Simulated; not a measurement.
Method: DFT PBE, scalar-relativistic, plane waves, PAW. Settings: cutoff 420 eV, Γ-centred meshes spaced at most about 0.3 Å⁻¹, and about 0.25 Å⁻¹ or finer for metals (2π included), Gaussian smearing. Spin is collinear in cells that carry moments; the others ran without spin or lost their moments.

These are static total energies at zero pressure.

Compare these two cells of In5O, each relaxed at this level.

A. (parallel moments up to 0.8 μB) Space group P6/mmm (No. 191), hexagonal, a = 5.877 Å, c = 5.689 Å. In on a site of symmetry mmm has 4 In at 2.94 Å and 4 In at 3.31 Å; around In on a site of symmetry -6m2 lie 9 In at 3.31–3.39 Å and 3 O at 3.39 Å; O has 6 In at 3.39 Å (long against covalent radii, as for large ions).

B. (no moments) Space group P6/mmm (No. 191), hexagonal, a = 6.091 Å, c = 8.366 Å. In on a site of symmetry 6mm is surrounded by 1 O at 2.17 Å, 6 In at 3.74 Å, 1 In at 4.02 Å and 1 In at 4.34 Å; In on a site of symmetry mmm has 2 O at 3.05 Å, 4 In at 3.05 Å and 4 In at 3.74 Å; around O lie 2 In at 2.17 Å and 6 In at 3.05 Å.

Question: Which would you expect to be lower, and how large is the difference?

Answer: B is lower, by 0.31 eV/atom. A has space group P6/mmm (No. 191), 28.4 Å³/atom and no gap on its mesh; B has space group P6/mmm (No. 191), 44.8 Å³/atom and no gap. Counting In atoms around O (those within 1.25 times the shortest such distance or 1.15 times the sum of covalent radii, 1.27 where that leaves under three; a plus sign parts nearer from farther groups; the shortest distance is added where it exceeds 1.18 times the sum of covalent radii), A has O 6+12 from 3.4 Å and B has O 2. Their magnetic states differ too. Even the lower one lies +0.07 eV/atom against the reference forms of the elements (uncorrected), a margin that errors in the energy of the gaseous reference can exceed. Both come from invented guesses. The lowest form computed isn't among them: it has space group R-3m (No. 166), 24.2 Å³/atom and lies 151 meV/atom below the best shown.

No dispersion correction is applied, so the spacing and binding between layers, chains or molecules are poorly described (P6/mmm at 44.8 Å³/atom), and this can change margins and order among such cells. Another magnetic order may lie lower. Cells relaxed within their symmetry can be saddle points. Some candidate types were left out of the draw beforehand, so a known form may be missing.
